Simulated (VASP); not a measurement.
CaO: relaxation of the atoms with PBE

CaO, a slab with vacuum:

```
CELL_PARAMETERS angstrom
3.42093 0.00000 0.00000
0.00000 4.83792 0.00000
0.00000 0.00000 20.84181
ATOMIC_POSITIONS crystal
Ca 0.00000 0.00000 0.33586
Ca 0.50000 0.50000 0.41793
Ca 0.00000 0.00000 0.50000
Ca 0.50000 0.50000 0.58207
Ca 0.00000 0.00000 0.66414
O 0.00000 0.50000 0.33586
O 0.50000 0.00000 0.41793
O 0.00000 0.50000 0.50000
O 0.50000 0.00000 0.58207
O 0.00000 0.50000 0.66414
```

The cell was built by a generator and needn't be a form met in nature.

```json
{"Program": "VASP 6.6.1", "Task": "relaxation of the atoms", "Functional": "PBE", "Potentials or basis": "VASP PAW PBE potentials, release 64 (Ca_sv, O)", "Cutoff": "520 eV", "k mesh": "8 × 5 × 1", "Occupations": "gaussian, width 0.03 eV", "Spin": "no spin polarisation", "Dipole correction": "yes", "Further INCAR settings": "ALGO = Normal; EDIFF = 1e-06; IBRION = 2; EDIFFG = -0.01; NSW = 90"}
```

The energy gained by relaxing is 29.2 meV/atom. The ionic steps are 13 and the largest force after relaxing is 0.006 eV/Å. The band gap on the k mesh is 1.98 eV, direct.

Forces in eV/Å, atoms in the order of the input:
```
Ca   0.000  0.000  0.006
Ca   0.000  0.000  0.000
Ca   0.000  0.000  0.000
Ca   0.000  0.000  0.000
Ca   0.000  0.000 -0.006
O    0.000  0.000 -0.003
O    0.000  0.000 -0.004
O    0.000  0.000  0.000
O    0.000  0.000  0.004
O    0.000  0.000  0.003
```

The path:
```
step  energy change (eV)  largest force (eV/Å)  pressure (GPa)
   1              0.0000                0.9162           -1.95
   2             -0.1773                0.4835           -1.63
   3             -0.2751                0.2666           -0.94
   4             -0.2834                0.1410           -0.85
   5             -0.2837                0.1536           -0.83
   6             -0.2877                0.0795           -0.80
   7             -0.2889                0.1030           -0.75
   8             -0.2891                0.0774           -0.77
   9             -0.2904                0.0598           -0.72
  10             -0.2919                0.0221           -0.64
  11             -0.2920                0.0220           -0.60
  12             -0.2920                0.0176           -0.58
  13             -0.2921                0.0057           -0.59
```

Final structure:
```xyz
10
Lattice="3.4209 0.0000 0.0000 0.0000 4.8379 0.0000 0.0000 0.0000 20.8418" Properties=species:S:1:pos:R:3 pbc="T T T"
Ca    0.0000    4.8379    7.1093
Ca    1.7105    2.4190    8.6472
Ca    0.0000    0.0000   10.4210
Ca    1.7105    2.4190   12.1948
Ca    0.0000    0.0000   13.7325
O     0.0000    2.4190    7.1303
O     1.7105    0.0000    8.6409
O     0.0000    2.4190   10.4210
O     1.7105    0.0000   12.2010
O     0.0000    2.4190   13.7116
```

Levels at points of the mesh, in eV from the valence-band top:
```csv
k point,band 37,band 38,band 39,band 40,band 41,band 42,band 43,band 44
"(0.00, 0.00, 0.00)",-0.53,-0.39,-0.21,0.00,1.98,2.18,3.04,3.67
"(0.50, 0.00, 0.00)",-0.64,-0.51,-0.40,-0.38,3.18,3.41,3.81,3.83
```

Wall time 6.6 min on 4 MPI ranks on Intel(R) Xeon(R) 6975P-C (Granite Rapids) (shared host), peak memory 0.54 GiB a rank.

PBE gaps usually lie below the measured ones, often by a third to a half.
